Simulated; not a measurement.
The elements of this relaxed trial crystal are hidden behind letters.

```
lattice vectors (Å)
   0.0000    2.8805    2.8805
   2.8805    0.0000    2.8805
   2.8805    2.8805    0.0000
fractional positions
X 0.0000 0.0000 0.0000
Z 0.5000 0.5000 0.5000
```

Theory: DFT PBE, scalar-relativistic, plane waves, PAW, and for the lanthanide a 4f-in-core norm-conserving potential. Plane waves to 770 eV, a 16×16×16 mesh through Γ for the 2-atom cell and 0.10 eV Gaussian smearing; no spin polarisation.

| Quantity | Value |
| --- | --- |
| Space group | Fm-3m (No. 225) |
| Conventional cell | a = 5.761 Å |
| Volume per atom | 23.90 Å³ |
| Density | 8.41 g/cm³ |
| Formation energy | −1.54 eV/atom |
| Gap on the 16×16×16 mesh of the 2-atom cell | 0 eV (a metal) |

Energies are uncorrected and count from the elements' standard states at the same level.

Task: X is a lanthanide and Z is a p-block element of period 4. Which elements are they?

Result: X = Er, Z = As, so the formula is ErAs, here in the rock salt type. Density times volume gives a mean mass of 8.41 × 23.90/1.6605 = 121.0 u per atom, and this set has 121.1 u. Around Er lie 6 As at 2.88 Å; As has 6 Er at 2.88 Å. Other sets within the hints have nearly the same mass, so mass alone doesn't settle it; this one was computed.

Symmetry constrained the relaxation, so the result can be a saddle point.

The lanthanide is trivalent by construction, without f bands, f moments or other valences. The reference runs of the other elements, and any phases without the lanthanide, used 420 eV, which shifts energies against them by under 10 meV/atom. The lanthanide's reference is the lowest of its hcp, dhcp and fcc cells.

Wall time of the runs with 2 atoms in the input, where recorded: PBE single point, 4.3 s; PBE cell relaxation (2 runs), 24 s to 2 min each. They ran on one thread of Intel Xeon at 2.5 GHz (Skylake/Cascade Lake). Launch command: `dft run input.yaml --threads 1 --pin off --max-ram 2560MiB --backend cpu --events-out ev --progress --plain --runs-dir out`. The times give a sense of scale, and aren't a controlled comparison. The hosts were shared with other jobs. The program was a development build.
